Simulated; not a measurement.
Level of theory: DFT PBE, scalar-relativistic, plane waves, PAW. Several structures of Zr4InAs3 were relaxed, and the powder pattern of one of them was computed from 10° to 70° in 2θ (λ = 1.5406 Å; lines under 1 % are left out).

Cu Kα1 powder pattern (kinematic, no thermal factors).
2θ (°) (relative intensity): 27.58 (18), 28.26 (4), 30.23 (68), 30.63 (2), 33.27 (7), 36.95 (2), 37.15 (100), 41.68 (14), 43.40 (2), 46.73 (18), 48.77 (48), 49.99 (7), 56.77 (3), 56.95 (2), 58.46 (10), 58.70 (2), 60.32 (1), 62.73 (2), 62.86 (21), 64.25 (7), 66.05 (3), 67.31 (4), 69.84 (5)

Task: Which structure gives it?
A.

Space group R-3m:H (No. 166). a = 3.790 Å, b = 3.790 Å, c = 41.746 Å, α = 90.00°, β = 90.00°, γ = 120.00°
| atom | site | symmetry | x | y | z |
| --- | --- | --- | --- | --- | --- |
| Zr | 6c | 3m | 0.3333 | 0.6667 | 0.0534 |
| Zr | 6c | 3m | 0.0000 | 0.0000 | 0.1268 |
| In | 3a | -3m | 0.0000 | 0.0000 | 0.0000 |
| As | 6c | 3m | 0.0000 | 0.0000 | 0.2445 |
| As | 3b | -3m | 0.3333 | 0.6667 | 0.1667 |

B.

Space group P-6m2 (No. 187). a = 3.731 Å, b = 3.731 Å, c = 14.584 Å, α = 90.00°, β = 90.00°, γ = 120.00°
| atom | site | symmetry | x | y | z |
| --- | --- | --- | --- | --- | --- |
| Zr | 2g | 3m. | 0.0000 | 0.0000 | 0.1531 |
| Zr | 2g | 3m. | 0.0000 | 0.0000 | 0.6168 |
| In | 1e | -6m2 | 0.6667 | 0.3333 | 0.0000 |
| As | 1f | -6m2 | 0.6667 | 0.3333 | 0.5000 |
| As | 2h | 3m. | 0.3333 | 0.6667 | 0.2654 |

C.

Space group I4/mmm (No. 139). a = 5.557 Å, b = 5.557 Å, c = 11.100 Å, α = 90.00°, β = 90.00°, γ = 90.00°
```
atom  site  symmetry       x       y       z
  Zr    4c      mmm. 0.5000  0.0000  0.0000
  Zr    4e       4mm  0.0000  0.0000  0.2632
  In    2a     4/mmm  0.0000  0.0000  0.0000
  As    4d      -4m2  0.5000  0.0000  0.2500
  As    2b     4/mmm  0.5000  0.5000  0.0000
```

D.

Space group P4/mmm (No. 123). a = 3.942 Å, b = 3.942 Å, c = 11.054 Å, α = 90.00°, β = 90.00°, γ = 90.00°
| atom | site | symmetry | x | y | z |
| --- | --- | --- | --- | --- | --- |
| Zr | 2h | 4mm | 0.5000 | 0.5000 | 0.2399 |
| Zr | 1a | 4/mmm | 0.0000 | 0.0000 | 0.0000 |
| Zr | 1b | 4/mmm | 0.0000 | 0.0000 | 0.5000 |
| In | 1d | 4/mmm | 0.5000 | 0.5000 | 0.5000 |
| As | 2g | 4mm | 0.0000 | 0.0000 | 0.2499 |
| As | 1c | 4/mmm | 0.5000 | 0.5000 | 0.0000 |

Result: B. Its strongest line, at 2θ = 37.15°, has d = λ/(2 sin θ) = 2.418 Å and is the (1 0 4) reflection of the conventional P-6m2 cell with a = 3.731 Å, c = 14.584 Å. The others have their strongest lines at 32.2° (A); 32.2° (C); 32.1° (D).

The cells needn't be stable.
